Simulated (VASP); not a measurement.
Here is a VASP 6.6.1 calculation.

INCAR

```
ALGO     = Fast           # electronic algorithm
DIPOL    = 0.5 0.5 0.660
EDIFF    = 1E-7           # SCF threshold, eV
ENCUT    = 520            # plane-wave cutoff, eV
GGA      = PS             # functional
IDIPOL   = 3            
ISIF     = 2              # what is computed and relaxed
ISMEAR   = 0              # smearing method
IVDW     = 13             # dispersion correction
LASPH    = T              # aspherical terms in the spheres
LCHARG   = F              # write CHGCAR
LDIPOL   = T            
LREAL    = F              # projectors in reciprocal space
LWAVE    = F              # write WAVECAR
NBANDS   = 20             # bands
NELM     = 100            # most SCF steps
PREC     = Accurate       # precision mode
SIGMA    = 0.04           # smearing width, eV
```

The input KPOINTS:

```
k-points
0
Gamma
  18 18 1
```

File POSCAR:

```
MoS2
1.0
    3.1251708047      0.0000000000      0.0000000000
   -1.5625854024      2.7064773081      0.0000000000
    0.0000000000      0.0000000000     27.6140224765
S Mo
2 1
Direct
    0.6666666667      0.3333333333      0.6015458961
    0.6666666667      0.3333333333      0.7179839918
    0.3333333333      0.6666666667      0.6618635212
```

Potentials or basis: VASP PAW PBE potentials, release 64 (S, Mo_sv).

Run with:

```bash
$ cat potpaw_PBE.64/S/POTCAR potpaw_PBE.64/Mo_sv/POTCAR > POTCAR
$ mpirun -np 1 vasp_std > vasp.out
```

Task: Estimate the largest force.

Result: 1.649 eV/Å.

Task: What does it give for the dispersion energy per atom?

Result: -0.170 eV.

Task: Predict the band gap on the k mesh.

Result: 1.72 eV, indirect (least direct gap 1.94 eV).

Forces on the atoms (eV/Å):
```
S    0.000  0.000  1.621
S    0.000  0.000  0.028
Mo   0.000  0.000 -1.649
```

Caveat: the PAW data sets were made with another functional, which shifts forces and pressure a little. A hybrid or GW would open this gap; PBEsol tends to underestimate it.

The PBEsol+D4 single point behind this (3 atoms in its input) needed 3.2 min (wall time) on one MPI rank of Intel Xeon Platinum 8488C (Sapphire Rapids). The host was shared with other jobs.
